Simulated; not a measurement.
**Band table of LaAs**

```
CELL_PARAMETERS angstrom
0.00000 3.09777 3.09777
3.09777 0.00000 3.09777
3.09777 3.09777 0.00000
ATOMIC_POSITIONS crystal
La 0.50000 0.50000 0.50000
As 0.00000 0.00000 0.00000
```

The cell comes from a relaxation on PAW files under the same functional, begun from a database entry that needn't be the ground state.

Computed with an electronic-structure code; functional PBE, with spin–orbit coupling. Settings: a Γ-centred 12×12×12 k mesh, Fermi–Dirac smearing of 0.05 eV, no spin polarisation. Methods: LAPW: all electrons, basis error target 0.5 meV/atom.

This run: spin-orbit coupling on.

Path points, in fractions of the reciprocal vectors: Γ (0.000, 0.000, 0.000), X (0.500, 0.000, 0.500), U (0.625, 0.250, 0.625), K (0.375, 0.375, 0.750), L (0.500, 0.500, 0.500), W (0.500, 0.250, 0.750). The distance column jumps between branches of the path. Levels in eV from the Fermi level; bands 39 to 62, counted from the lowest band of the run. The gap is zero, the pressure -0.06 GPa.

```
# k(1/Å) point b39 b40 b41 b42 b43 b44 b45 b46 b47 b48 b49 b50 b51 b52 b53 b54 b55 b56 b57 b58 b59 b60 b61 b62
0.000 Γ -17.46 -17.46 -14.99 -14.99 -14.99 -14.99 -9.88 -9.88 -0.15 -0.15 0.13 0.13 0.13 0.13 1.57 1.57 1.57 1.57 1.66 1.66 2.24 2.24 2.46 2.46
0.127 - -17.46 -17.46 -15.01 -15.01 -14.99 -14.99 -9.82 -9.82 -0.44 -0.44 -0.09 -0.09 0.06 0.06 1.46 1.46 1.71 1.71 1.77 1.77 2.31 2.31 2.47 2.47
0.254 - -17.48 -17.48 -15.06 -15.06 -15.01 -15.01 -9.67 -9.67 -1.17 -1.17 -0.27 -0.27 -0.08 -0.08 1.16 1.16 1.99 1.99 2.05 2.05 2.41 2.41 2.51 2.51
0.380 - -17.51 -17.51 -15.13 -15.13 -15.04 -15.04 -9.49 -9.49 -1.79 -1.79 -0.40 -0.40 -0.20 -0.20 0.83 0.83 2.23 2.23 2.28 2.28 2.49 2.49 2.56 2.56
0.507 - -17.55 -17.55 -15.21 -15.21 -15.07 -15.07 -9.36 -9.36 -2.10 -2.10 -0.47 -0.47 -0.25 -0.25 0.51 0.51 2.34 2.34 2.36 2.36 2.57 2.57 2.62 2.62
0.634 - -17.58 -17.58 -15.26 -15.26 -15.10 -15.10 -9.34 -9.34 -2.06 -2.06 -0.48 -0.48 -0.24 -0.24 0.23 0.23 2.39 2.39 2.40 2.40 2.61 2.61 2.64 2.64
0.761 - -17.61 -17.61 -15.30 -15.30 -15.13 -15.13 -9.41 -9.41 -1.76 -1.76 -0.46 -0.46 -0.19 -0.19 0.03 0.03 2.41 2.41 2.41 2.41 2.64 2.64 2.66 2.66
0.887 - -17.62 -17.62 -15.32 -15.32 -15.15 -15.15 -9.48 -9.48 -1.38 -1.38 -0.42 -0.42 -0.14 -0.14 -0.10 -0.10 2.42 2.42 2.42 2.42 2.66 2.66 2.68 2.68
1.014 X -17.63 -17.63 -15.33 -15.33 -15.16 -15.16 -9.52 -9.52 -1.21 -1.21 -0.41 -0.41 -0.14 -0.14 -0.12 -0.12 2.42 2.42 2.42 2.42 2.66 2.66 2.68 2.68
1.059 - -17.63 -17.63 -15.33 -15.33 -15.16 -15.16 -9.51 -9.51 -1.21 -1.21 -0.47 -0.47 -0.22 -0.22 -0.01 -0.01 2.42 2.42 2.42 2.42 2.66 2.66 2.68 2.68
1.104 - -17.63 -17.63 -15.33 -15.33 -15.16 -15.16 -9.49 -9.49 -1.22 -1.22 -0.61 -0.61 -0.30 -0.30 0.14 0.14 2.42 2.42 2.42 2.42 2.66 2.66 2.68 2.68
1.149 - -17.63 -17.63 -15.33 -15.33 -15.17 -15.17 -9.47 -9.47 -1.22 -1.22 -0.78 -0.78 -0.39 -0.39 0.29 0.29 2.41 2.41 2.42 2.42 2.66 2.66 2.68 2.68
1.193 - -17.63 -17.63 -15.33 -15.33 -15.17 -15.17 -9.43 -9.43 -1.23 -1.23 -0.97 -0.97 -0.50 -0.50 0.46 0.46 2.41 2.41 2.41 2.41 2.65 2.65 2.68 2.68
1.238 - -17.63 -17.63 -15.33 -15.33 -15.18 -15.18 -9.38 -9.38 -1.26 -1.26 -1.15 -1.15 -0.62 -0.62 0.63 0.63 2.40 2.40 2.41 2.41 2.65 2.65 2.68 2.68
1.283 - -17.63 -17.63 -15.33 -15.33 -15.18 -15.18 -9.33 -9.33 -1.38 -1.38 -1.23 -1.23 -0.75 -0.75 0.82 0.82 2.40 2.40 2.40 2.40 2.64 2.64 2.68 2.68
1.328 - -17.63 -17.63 -15.33 -15.33 -15.18 -15.18 -9.27 -9.27 -1.58 -1.58 -1.25 -1.25 -0.89 -0.89 1.02 1.02 2.38 2.38 2.39 2.39 2.63 2.63 2.67 2.67
1.373 U -17.63 -17.63 -15.34 -15.34 -15.18 -15.18 -9.21 -9.21 -1.77 -1.77 -1.26 -1.26 -1.01 -1.01 1.22 1.22 2.37 2.37 2.38 2.38 2.62 2.62 2.67 2.67
1.994 K -17.63 -17.63 -15.34 -15.34 -15.18 -15.18 -9.21 -9.21 -1.77 -1.77 -1.26 -1.26 -1.01 -1.01 1.22 1.22 2.37 2.37 2.38 2.38 2.62 2.62 2.67 2.67
2.128 - -17.63 -17.63 -15.35 -15.35 -15.16 -15.16 -9.04 -9.04 -2.26 -2.26 -1.34 -1.34 -1.25 -1.25 1.83 1.83 2.30 2.30 2.34 2.34 2.59 2.59 2.66 2.66
2.263 - -17.61 -17.61 -15.35 -15.35 -15.12 -15.12 -8.95 -8.95 -2.55 -2.55 -1.53 -1.53 -1.20 -1.20 2.18 2.18 2.22 2.22 2.29 2.29 2.56 2.56 2.67 2.67
2.397 - -17.59 -17.59 -15.32 -15.32 -15.08 -15.08 -8.98 -8.98 -2.56 -2.56 -1.56 -1.56 -1.07 -1.07 2.01 2.01 2.19 2.19 2.35 2.35 2.53 2.53 2.68 2.68
2.532 - -17.56 -17.56 -15.26 -15.26 -15.04 -15.04 -9.14 -9.14 -2.27 -2.27 -1.41 -1.41 -0.86 -0.86 1.83 1.83 2.05 2.05 2.36 2.36 2.51 2.51 2.67 2.67
2.666 - -17.52 -17.52 -15.18 -15.18 -15.02 -15.02 -9.38 -9.38 -1.74 -1.74 -1.10 -1.10 -0.58 -0.58 1.67 1.67 1.89 1.89 2.27 2.27 2.48 2.48 2.62 2.62
2.800 - -17.49 -17.49 -15.09 -15.09 -15.00 -15.00 -9.63 -9.63 -1.05 -1.05 -0.65 -0.65 -0.27 -0.27 1.57 1.57 1.74 1.74 2.03 2.03 2.43 2.43 2.54 2.54
2.935 - -17.46 -17.46 -15.01 -15.01 -14.99 -14.99 -9.81 -9.81 -0.40 -0.40 -0.16 -0.16 -0.01 -0.01 1.56 1.56 1.63 1.63 1.76 1.76 2.32 2.32 2.49 2.49
3.069 Γ -17.46 -17.46 -14.99 -14.99 -14.99 -14.99 -9.88 -9.88 -0.15 -0.15 0.13 0.13 0.13 0.13 1.57 1.57 1.57 1.57 1.66 1.66 2.24 2.24 2.46 2.46
3.179 - -17.46 -17.46 -15.00 -15.00 -14.99 -14.99 -9.83 -9.83 -0.30 -0.30 -0.06 -0.06 0.00 0.00 1.58 1.58 1.62 1.62 1.70 1.70 2.30 2.30 2.49 2.49
3.289 - -17.48 -17.48 -15.06 -15.06 -14.99 -14.99 -9.70 -9.70 -0.74 -0.74 -0.42 -0.42 -0.31 -0.31 1.58 1.58 1.76 1.76 1.81 1.81 2.40 2.40 2.54 2.54
3.399 - -17.50 -17.50 -15.14 -15.14 -15.00 -15.00 -9.51 -9.51 -1.32 -1.32 -0.79 -0.79 -0.67 -0.67 1.60 1.60 1.94 1.94 1.98 1.98 2.49 2.49 2.58 2.58
3.509 - -17.53 -17.53 -15.22 -15.22 -15.00 -15.00 -9.27 -9.27 -1.91 -1.91 -1.12 -1.12 -1.01 -1.01 1.68 1.68 2.11 2.11 2.15 2.15 2.55 2.55 2.62 2.62
3.618 - -17.57 -17.57 -15.30 -15.30 -15.01 -15.01 -9.03 -9.03 -2.42 -2.42 -1.40 -1.40 -1.29 -1.29 1.81 1.81 2.23 2.23 2.27 2.27 2.59 2.59 2.65 2.65
3.728 - -17.59 -17.59 -15.36 -15.36 -15.01 -15.01 -8.82 -8.82 -2.82 -2.82 -1.60 -1.60 -1.50 -1.50 1.97 1.97 2.30 2.30 2.33 2.33 2.62 2.62 2.67 2.67
3.838 - -17.61 -17.61 -15.40 -15.40 -15.02 -15.02 -8.68 -8.68 -3.08 -3.08 -1.73 -1.73 -1.63 -1.63 2.09 2.09 2.33 2.33 2.36 2.36 2.64 2.64 2.68 2.68
3.948 L -17.62 -17.62 -15.41 -15.41 -15.02 -15.02 -8.63 -8.63 -3.17 -3.17 -1.77 -1.77 -1.68 -1.68 2.14 2.14 2.34 2.34 2.37 2.37 2.64 2.64 2.68 2.68
4.037 - -17.62 -17.62 -15.41 -15.41 -15.03 -15.03 -8.65 -8.65 -3.12 -3.12 -1.74 -1.74 -1.65 -1.65 2.14 2.14 2.34 2.34 2.36 2.36 2.64 2.64 2.68 2.68
4.127 - -17.62 -17.62 -15.40 -15.40 -15.05 -15.05 -8.71 -8.71 -2.99 -2.99 -1.68 -1.68 -1.59 -1.59 2.12 2.12 2.31 2.31 2.36 2.36 2.63 2.63 2.67 2.67
4.217 - -17.62 -17.62 -15.39 -15.39 -15.08 -15.08 -8.81 -8.81 -2.79 -2.79 -1.59 -1.59 -1.51 -1.51 2.08 2.08 2.26 2.26 2.37 2.37 2.62 2.62 2.66 2.66
4.306 - -17.62 -17.62 -15.38 -15.38 -15.11 -15.11 -8.92 -8.92 -2.54 -2.54 -1.48 -1.48 -1.40 -1.40 2.04 2.04 2.18 2.18 2.39 2.39 2.61 2.61 2.65 2.65
4.396 - -17.63 -17.63 -15.36 -15.36 -15.15 -15.15 -9.02 -9.02 -2.28 -2.28 -1.38 -1.38 -1.29 -1.29 2.00 2.00 2.09 2.09 2.40 2.40 2.61 2.61 2.65 2.65
4.486 - -17.63 -17.63 -15.33 -15.33 -15.19 -15.19 -9.11 -9.11 -2.03 -2.03 -1.31 -1.31 -1.21 -1.21 1.98 1.98 2.02 2.02 2.42 2.42 2.62 2.62 2.65 2.65
4.575 - -17.63 -17.63 -15.31 -15.31 -15.22 -15.22 -9.17 -9.17 -1.84 -1.84 -1.27 -1.27 -1.16 -1.16 1.97 1.97 1.98 1.98 2.42 2.42 2.63 2.63 2.64 2.64
4.665 W -17.63 -17.63 -15.29 -15.29 -15.24 -15.24 -9.19 -9.19 -1.77 -1.77 -1.26 -1.26 -1.15 -1.15 1.96 1.96 1.97 1.97 2.43 2.43 2.63 2.63 2.64 2.64
4.728 - -17.63 -17.63 -15.30 -15.30 -15.24 -15.24 -9.20 -9.20 -1.72 -1.72 -1.26 -1.26 -1.13 -1.13 1.74 1.74 2.13 2.13 2.43 2.43 2.64 2.64 2.64 2.64
4.792 - -17.63 -17.63 -15.30 -15.30 -15.22 -15.22 -9.24 -9.24 -1.59 -1.59 -1.26 -1.26 -1.08 -1.08 1.48 1.48 2.25 2.25 2.43 2.43 2.64 2.64 2.65 2.65
4.855 - -17.63 -17.63 -15.31 -15.31 -15.21 -15.21 -9.30 -9.30 -1.39 -1.39 -1.25 -1.25 -0.99 -0.99 1.19 1.19 2.32 2.32 2.43 2.43 2.65 2.65 2.66 2.66
4.918 - -17.63 -17.63 -15.32 -15.32 -15.19 -15.19 -9.36 -9.36 -1.25 -1.25 -1.14 -1.14 -0.87 -0.87 0.89 0.89 2.37 2.37 2.42 2.42 2.65 2.65 2.67 2.67
4.982 - -17.63 -17.63 -15.32 -15.32 -15.18 -15.18 -9.42 -9.42 -1.23 -1.23 -0.89 -0.89 -0.69 -0.69 0.60 0.60 2.39 2.39 2.42 2.42 2.66 2.66 2.67 2.67
5.045 - -17.63 -17.63 -15.33 -15.33 -15.17 -15.17 -9.47 -9.47 -1.22 -1.22 -0.69 -0.69 -0.47 -0.47 0.32 0.32 2.41 2.41 2.42 2.42 2.66 2.66 2.68 2.68
5.108 - -17.63 -17.63 -15.33 -15.33 -15.16 -15.16 -9.51 -9.51 -1.22 -1.22 -0.51 -0.51 -0.28 -0.28 0.07 0.07 2.42 2.42 2.42 2.42 2.66 2.66 2.68 2.68
5.172 X -17.63 -17.63 -15.33 -15.33 -15.16 -15.16 -9.52 -9.52 -1.21 -1.21 -0.41 -0.41 -0.14 -0.14 -0.12 -0.12 2.42 2.42 2.42 2.42 2.66 2.66 2.68 2.68
```

Cost: the run behind this (2 atoms in its input) took 2.2 min of wall time on 2 threads of Arm Neoverse V1, with a peak memory of 0.78 GiB. The command was `dft run input.yaml --threads 2 --pin off --max-ram 5120MiB --backend cpu --events-out ev --progress --plain --runs-dir out`. The host was shared, so the time is rough. The program was a development build.
